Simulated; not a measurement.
A relaxed cell of Gd2YN3 is given with its symmetry left out. The cell was found from a proposed guess, not taken from experiment.

Level of theory: DFT PBE, scalar-relativistic, plane waves, PAW. Cutoff 420 eV, Γ-centred mesh, Gaussian smearing, collinear spin.

```
Y Gd N
1.0
    -1.75301    1.75301    7.43975
     1.75301   -1.75301    7.43975
     1.75301    1.75301   -7.43975
Y Gd N
1 2 3
Direct
  0.00000 0.00000 0.00000
  0.33423 0.33423 0.00000
  0.66577 0.66577 0.00000
  0.83490 0.83490 0.00000
  0.16510 0.16510 0.00000
  0.50000 0.50000 0.00000
```

Formation energies are uncorrected and refer to the elements' standard structures at the same level (N₂ as a molecule).

Question: Find its symmetry and describe it.

Answer: I4/mmm (No. 139), with Y and Gd ordered on rock salt sites. Conventional cell: a = 3.506 Å, c = 14.879 Å. Around Y lie 6 N at 2.46–2.48 Å, 8 Gd at 3.50 Å and 4 Y at 3.51 Å; Gd is surrounded by 6 N at 2.47–2.52 Å, 4 Y at 3.50 Å and 8 Gd at 3.51–3.53 Å; around N on a site of symmetry 4mm lie 1 Y at 2.46 Å and 5 Gd at 2.48–2.52 Å; around N on a site of symmetry 4/mmm lie 2 Gd at 2.47 Å and 4 Y at 2.48 Å.

Question: What is its formation energy per atom?

Answer: −1.60 eV/atom. A negative formation energy is needed for stability but isn't enough: competing phases decide.

Question: Is it a metal?

Answer: Yes, bands cross the Fermi level on the 12×12×12 mesh, though with few states there, as in a semimetal.

Question: Which magnetic moments does it keep?

Answer: 2.33 μB per atom net, the space between the atoms included; by site: Gd 6.8 (×2) μB.

The last run used collinear spin, a 12×12×12 mesh for its 6-atom cell and Gaussian smearing of 0.10 eV. The 4f shell of Gd is treated without a Hubbard U, which places its levels poorly. Another magnetic order may lie lower. A structure relaxed within its symmetry needn't be a true minimum.

Cost: of two of the runs behind this (PBE cell relaxation; inputs of 6 atoms), the shorter took 69 s of wall time and the longer 9.4 min, on one thread of Intel Xeon Platinum 8259CL (Skylake/Cascade Lake). Launch command: `dft run input.yaml --threads 1 --pin off --max-ram 2560MiB --backend cpu --events-out ev --progress --plain --runs-dir out`. The hosts were shared with other jobs. The program was a development build.
